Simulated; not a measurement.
Method: DFT PBE, scalar-relativistic, plane waves, PAW. All cells share a 420 eV cutoff and Γ-centred k meshes spaced at most about 0.3 Å⁻¹ (about 0.25 or finer for metals, 2π included). No spin polarisation.

These are static total energies at zero pressure.

Two forms of Sc₃Cu were relaxed alike.

A.

```cif
data_structure
_symmetry_space_group_name_H-M 'P6/mmm'
_symmetry_Int_Tables_number 191
_cell_length_a 5.9658
_cell_length_b 5.9658
_cell_length_c 2.8272
_cell_angle_alpha 90.000
_cell_angle_beta 90.000
_cell_angle_gamma 120.000
_cell_volume 87.14
loop_
_atom_site_label
_atom_site_type_symbol
_atom_site_symmetry_multiplicity
_atom_site_Wyckoff_symbol
_atom_site_fract_x
_atom_site_fract_y
_atom_site_fract_z
_atom_site_occupancy
Sc1 Sc 3 f 0.50000 0.00000 0.00000 1
Cu1 Cu 1 a 0.00000 0.00000 0.00000 1
```

B.

```cif
data_structure
_symmetry_space_group_name_H-M 'Pm-3m'
_symmetry_Int_Tables_number 221
_cell_length_a 4.3449
_cell_length_b 4.3449
_cell_length_c 4.3449
_cell_angle_alpha 90.000
_cell_angle_beta 90.000
_cell_angle_gamma 90.000
_cell_volume 82.03
loop_
_atom_site_label
_atom_site_type_symbol
_atom_site_symmetry_multiplicity
_atom_site_Wyckoff_symbol
_atom_site_fract_x
_atom_site_fract_y
_atom_site_fract_z
_atom_site_occupancy
Sc1 Sc 3 c 0.00000 0.50000 0.50000 1
Cu1 Cu 1 a 0.00000 0.00000 0.00000 1
```

Question: Which form is favoured at zero pressure, and by what margin per atom?

Answer: B is lower, by 0.46 eV/atom. A has space group P6/mmm (No. 191), 21.8 Å³/atom and no gap on its mesh; B has the Cu3Au (L1_2) type, space group Pm-3m (No. 221), 20.5 Å³/atom and no gap. Counting all near atoms (those within 1.25 times the shortest distance at each site), A has Sc 8, Cu 8 and B has Sc 12, Cu 12. The denser one is the lower, and pressure would at first widen the difference. Even the lower one lies +0.04 eV/atom against the reference forms of the elements (uncorrected), so neither is stable at this level. In A, around Sc lie 6 Sc at 2.83–2.98 Å and 2 Cu at 2.98 Å; Cu is surrounded by 2 Cu at 2.83 Å and 6 Sc at 2.98 Å. In B, around Sc lie 4 Cu at 3.07 Å and 8 Sc at 3.07 Å; around Cu lie 12 Sc at 3.07 Å. Both come from invented guesses. Shaken at random and relaxed again, B came back. The lowest form computed isn't among them: it has Sc and Cu ordered on dhcp sites, space group P-6m2 (No. 187), 21.9 Å³/atom and lies 25 meV/atom below the best shown.

Cells without such a test can be saddle points. Some structure types and database cells were kept out of the candidates from the start, so a known form may be missing.
